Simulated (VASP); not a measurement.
# KBr: kinetic-energy density

KBr, Fm-3m (no. 225), 2 atoms in the cell. PBE; PAW potentials Br, K_sv (PBE set).

## Input

INCAR:
```
  PREC = Accurate
  ENCUT = 520
  EDIFF = 1E-7
  ISMEAR = 0
  SIGMA = 0.02
  LREAL = False
  LASPH = True
  ALGO = Normal
  NELM = 100
  ISIF = 2
  LWAVE = False
  LCHARG = True
  LTAU = True
```

KPOINTS:
```
k-points
0
Gamma
  6 6 6
```

POSCAR:
```
KBr
1.0
    0.0000000000      3.3000000000      3.3000000000
    3.3000000000      0.0000000000      3.3000000000
    3.3000000000      3.3000000000      0.0000000000
Br K
1 1
Direct
    0.5000000000      0.5000000000      0.5000000000
    0.0000000000      0.0000000000      0.0000000000
```

Commands:
```
cat potpaw_PBE.64/Br/POTCAR potpaw_PBE.64/K_sv/POTCAR > POTCAR
mpirun -np 1 vasp_std > vasp.out
```

## Result

- Kinetic energy of the pseudo orbitals (eV): 328.51

VASP 6.6.1 took 12 s on 1 core (AMD EPYC 9R45 (Zen 5)), a shared host.
